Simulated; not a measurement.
ZrS2, 3R-MoS2 type, relaxed with r2SCAN+rVV10, was run in a PAW code under altered settings. All numbers are computed, without spin polarisation but where a row says otherwise.

```
CELL_PARAMETERS angstrom
1.78238 1.02906 6.17279
-1.78238 1.02906 6.17279
0.00000 -2.05812 6.17279
ATOMIC_POSITIONS crystal
Zr 0.99988 0.99988 0.99988
S 0.41789 0.41789 0.41789
S 0.24889 0.24889 0.24889
```

The base run's other keys:
```yaml
kpoints:
  mp_grid: { grid: [4, 4, 4] }
hamiltonian:
  xc: hse06
scf:
  occupations: { method: fixed }
  n_extra_bands: 4
```

It takes 19 iterations with 1305 plane waves at 420 eV and 13 k points, and leaves a mean stress of -0.09 GPa. The gap over this mesh is 0.984 eV. It ran on 4 threads of Arm Neoverse N1 (shared host).

Outcomes, with energy and stress as changes against the base:
```csv
setting,outcome,ΔF (meV/atom),Δ mean stress (GPa),gap on the mesh (eV),iterations,wall time
"PBE hybrid, exx coeff 0.1, omega 0.3 1/Å",converged,–,+0.9,0.470,17,19 s
"PBE hybrid, exx coeff 0.05, omega 0.3 1/Å",converged,–,+1.1,0.367,16,19 s
"PBE hybrid, exx coeff 0.3, omega 0.2078 1/Å",converged,–,-0.3,1.142,20,21 s
"PBE hybrid, exx coeff 0.1, omega 0.2078 1/Å",converged,–,+0.8,0.538,17,20 s
scf.occupations: fermi_dirac 0.05,converged,0.0,0.0,0.984,23,21 s
```
A dash marks a value that wasn't obtained or can't be compared. Stress is positive in compression. The base took 21 s.

- PBE hybrid, exx coeff 0.1, omega 0.3 1/Å. That is 10 % exact exchange, screened with ω = 0.3 1/Å, against HSE06's 25 % screened at 0.208 1/Å. The mean stress moves by +0.9 GPa and the gap on the mesh by -0.514 eV (to 0.470). Totals of different functionals aren't comparable.
- PBE hybrid, exx coeff 0.05, omega 0.3 1/Å. That is 5 % exact exchange, screened with ω = 0.3 1/Å, against HSE06's 25 % screened at 0.208 1/Å. The mean stress moves by +1.1 GPa and the gap on the mesh by -0.617 eV (to 0.367). Totals of different functionals aren't comparable.
- PBE hybrid, exx coeff 0.3, omega 0.2078 1/Å. That is 30 % exact exchange, screened with ω = 0.2078 1/Å, against HSE06's 25 % screened at 0.208 1/Å. The mean stress moves by -0.3 GPa and the gap on the mesh by +0.158 eV (to 1.142). Totals of different functionals aren't comparable.
- PBE hybrid, exx coeff 0.1, omega 0.2078 1/Å. That is 10 % exact exchange, screened with ω = 0.2078 1/Å, against HSE06's 25 % screened at 0.208 1/Å. The mean stress moves by +0.8 GPa and the gap on the mesh by -0.446 eV (to 0.538). Totals of different functionals aren't comparable.

Within 1 meV an atom, 0.1 GPa and 0.005 eV of the base stay: scf.occupations: fermi_dirac 0.05.

The runs are scalar-relativistic, without spin-orbit coupling.

The stress of a hybrid is loosely converged in these runs.

The meshes of the hybrids are coarse, so their gaps aren't converged to the digits shown.
